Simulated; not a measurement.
**MgS3: rattling a relaxed structure**

The cell was found from a proposed guess, not taken from experiment.

The calculation used DFT PBE, scalar-relativistic, plane waves, PAW. Settings: cutoff 420 eV, Γ-centred mesh 10×10×10 on the computed 4-atom cell, Gaussian smearing of 0.01 eV; no spin polarisation.

The cell below (4 atoms, space group Imm2 (No. 44)) is relaxed within its symmetry.

```
Mg S
1.0
    -1.95044    3.27005    3.24476
     1.95044   -3.27005    3.24476
     1.95044    3.27005   -3.24476
Mg S
1 3
Direct
  0.38376 0.38376 0.00000
  0.81796 0.81796 0.00000
  0.76226 0.01414 0.74812
  0.26602 0.01414 0.25188
```

For the test a repeat of it with 8 atoms (edges 3.90, 5.00, 9.21 Å) was strained at random (σ = 1.5 % a component), the atoms were moved at random (σ = 0.15 Å), and all was relaxed again on a coarse 6×6×4 mesh (in the run’s order of axes) with 0.20 eV smearing, with no symmetry imposed.

Question: Is the structure stable against such a distortion?

Answer: It doesn't return. The energy falls by 16 meV/atom on that mesh, the volume changes by -1.1 %, and the end has space group Cm (No. 8) at a loose tolerance. Relaxed again on a 6×6×8 mesh with 0.02 eV smearing, the new structure lies 16 meV/atom below the first (mesh in the axes of the run's cell; the cell below is made exact in the group named). Space group Cm (No. 8), monoclinic, a = 7.272 Å, b = 6.537 Å, c = 4.002 Å, β = 120.6°. Mg is surrounded by 7 S at 2.65–2.85 Å; S on a site of symmetry m has 2 S at 2.08 Å and 1 Mg at 2.73 Å; around S on a site of symmetry 1 lie 1 S at 2.08 Å and 3 Mg at 2.65–2.85 Å.

```cif
data_structure
_symmetry_space_group_name_H-M 'Cm'
_symmetry_Int_Tables_number 8
_cell_length_a 7.2718
_cell_length_b 6.5370
_cell_length_c 4.0016
_cell_angle_alpha 90.000
_cell_angle_beta 120.646
_cell_angle_gamma 90.000
_cell_volume 163.65
loop_
_atom_site_label
_atom_site_type_symbol
_atom_site_symmetry_multiplicity
_atom_site_Wyckoff_symbol
_atom_site_fract_x
_atom_site_fract_y
_atom_site_fract_z
_atom_site_occupancy
Mg1 Mg 2 a 0.11300 0.50000 0.64465 1
S1 S 2 a 0.68540 0.50000 0.10721 1
S2 S 4 b 0.98633 0.25004 0.00917 1
```

Wall-clock times, where recorded: PBE single point (8 atoms), 38 s; PBE cell relaxation (3 runs, 4 to 8 atoms), 81 s to 10 min each. They ran on one thread of Intel Xeon at 2.5 GHz (Skylake/Cascade Lake). Launch command: `dft run input.yaml --threads 1 --pin off --max-ram 2560MiB --backend cpu --events-out ev --progress --plain --runs-dir out`. The times give a sense of scale, and aren't a controlled comparison. The hosts were shared, and the program was a development build.
